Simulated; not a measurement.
An ordered 4-atom cell of Zn2TeS on the zincblende lattice (P-4m2) was put through the program (plane waves). The geometry is the r2SCAN minimum.

The cell:
```
CELL_PARAMETERS angstrom
4.08247 0.00000 0.00000
0.00000 4.08247 0.00000
0.00000 0.00000 5.72430
ATOMIC_POSITIONS crystal
S 0.00000 0.00000 0.00000
Zn 0.00000 0.50000 0.78134
Te 0.50000 0.50000 0.50000
Zn 0.50000 0.00000 0.21866
```

Output, abridged:
```
scf.n_extra_bands = 5 over 23 filled bands (N_el = 46.0): the run solves 28 bands
Pseudopotential: S, paw, valence charge 6, recommended cutoff 420 eV
Pseudopotential: Zn, paw, valence charge 12, recommended cutoff 420 eV
Pseudopotential: Te, paw, valence charge 16, recommended cutoff 420 eV
Crystal: 4 atoms, lattice volume = 95.404 Å³
Basis set: ecut = 420 eV, 1875 PW (Γ)
Bands: 28, of which v1, the nominal top of the filled ones, is band 23 counted from 1 (22 counted from 0)
Symmetry: 8 space group operations
Space group: P-4m2 (ITA 115)
k-points: 18 of 64 (time reversal used)
[warm-up without exact exchange]
SCF 1 stopped early in 3 iterations: F = -14522.341268 eV  dr2 = 6.40e-5
[exact exchange on]
preconditioner: auto → none  [insulator: Δε(μ)=2.509 eV  ℏωp=22.8 eV]
SCF 2 stopped early in 6 iterations: F = -14527.093618 eV  dr2 = 7.55e-6
hybrid outer 1: dexx = +3.235e-2 eV, tail = 1.45e-4 eV
SCF 3 converged in 5 iterations: F = -14527.092761 eV  dr2 = 1.06e-9
hybrid outer 2: dexx = +2.659e-6 eV, tail = 5.57e-8 eV, Δε = 4.94e-3 eV, ΔF = 9.37e-4 eV/Å
hybrid SCF converged: 2 outer / 11 inner (+3 warm-up)
Free energy (F): -14527.092761 eV
Fermi energy:    5.903117 eV
--- Forces (eV/Å), atoms counted from 1 ---
  atom   1  S       0.00000      0.00000      0.00000
  atom   2  Zn      0.00000      0.00000    -0.00148
  atom   3  Te      0.00000      0.00000      0.00000
  atom   4  Zn      0.00000      0.00000      0.00148
--- Stress (GPa, compression-positive) ---
        1.032698       0.000000       0.000000
        0.000000       1.032698       0.000000
        0.000000       0.000000       0.758001
  P = ⅓ Tr σ = 0.9411 GPa (9.411 kbar)
--- Band table (eV; the first three rows and the last of 18) ---
  k-point 0: bands = […, 0.3790, 2.8993, 2.8993, 5.5348, 5.9031, 5.9031, 8.4722, 10.2650, 10.4859, 12.8006, …]
  k-point 1: bands = […, 1.0587, 3.0738, 3.0738, 4.3193, 5.5393, 5.5393, 9.5142, 10.5767, 10.9813, 12.0780, …]
  k-point 2: bands = […, 2.3781, 2.7235, 3.2977, 3.2977, 5.1464, 5.1464, 10.5046, 10.6149, 11.4196, 11.9383, …]
  k-point 17: bands = […, 0.4572, 0.4572, 2.4382, 2.5892, 2.5892, 3.0207, 12.1317, 12.5260, 12.5260, 12.8839, …]
```

Levels at the listed points, from bands.tsv (eV from the Fermi energy, bands near the gap, counted from 0):
```tsv
# k_distance	band_18	band_19	band_20	band_21	band_22	band_23	band_24	band_25	band_26
# fermi_ev = 5.903117
# [0, 0, 0] at k_distance = 0.000000
# [0, 0.5, 0] at k_distance = 0.769532
# [0.5, 0.5, 0] at k_distance = 1.539065
# [0, 0, 0.5] at k_distance = 2.757900
# [0, 0.5, 0.5] at k_distance = 3.527433
# [0.5, 0.5, 0.5] at k_distance = 4.296965
# levels_relative_to = fermi_ev
0.000	-3.004	-3.004	-0.368	0.000	0.000	2.569	4.362	4.583	6.897
0.770	-4.672	-3.148	-2.881	-2.285	-0.327	4.837	6.058	6.637	7.049
1.539	-5.666	-3.175	-2.579	-2.579	-2.066	3.734	4.292	4.459	4.459
2.758	-3.180	-2.605	-2.605	-0.757	-0.757	4.601	4.712	5.516	6.035
3.527	-5.690	-2.260	-1.408	-1.093	-0.231	3.238	4.578	7.114	7.294
4.297	-5.446	-3.465	-3.314	-3.314	-2.882	6.229	6.623	6.623	6.981
```
In order the rows are Γ, X, M, Z, R, A.

**Question.** Which of these blocks stood in the input: relax, gw, phonons, dielectric, magnetization (spin_orbit)?

**Answer.** None of them. A single point prints forces and stress when the output block asks for them.

**Question.** Which k mesh was typed?

**Answer.** 4×4×4, Γ-centred.

**Question.** How were the bands filled?

**Answer.** Fixed occupations.

**Question.** Which functional?

**Answer.** PBE0. The exchange loop shows exact exchange. The lines shown narrow the functional down without fixing it; this is the one that was run.

Command: `dft run input.yaml --threads 2 --pin off --max-ram 2211MiB --backend cpu --events-out ev --progress --plain --runs-dir out`.

Note: simulated data, non-magnetic, for a generated structure that need not be the stable one.

Spin-orbit coupling is left out, which matters wherever the heavy atoms make up the band edges.

The stress of a hybrid is loosely converged in these runs.

The meshes of the hybrids are coarse, so their gaps aren't converged to the digits shown.

Wall-clock times with 4 atoms in the input: PBE band structure, 4.1 s; PBE relaxation, 11 s; r2SCAN relaxation, 16 s; PBE0 single point, 56 s. They ran on 2 threads (processor not recorded). Each time covers all that its run computed. The program was a development build.
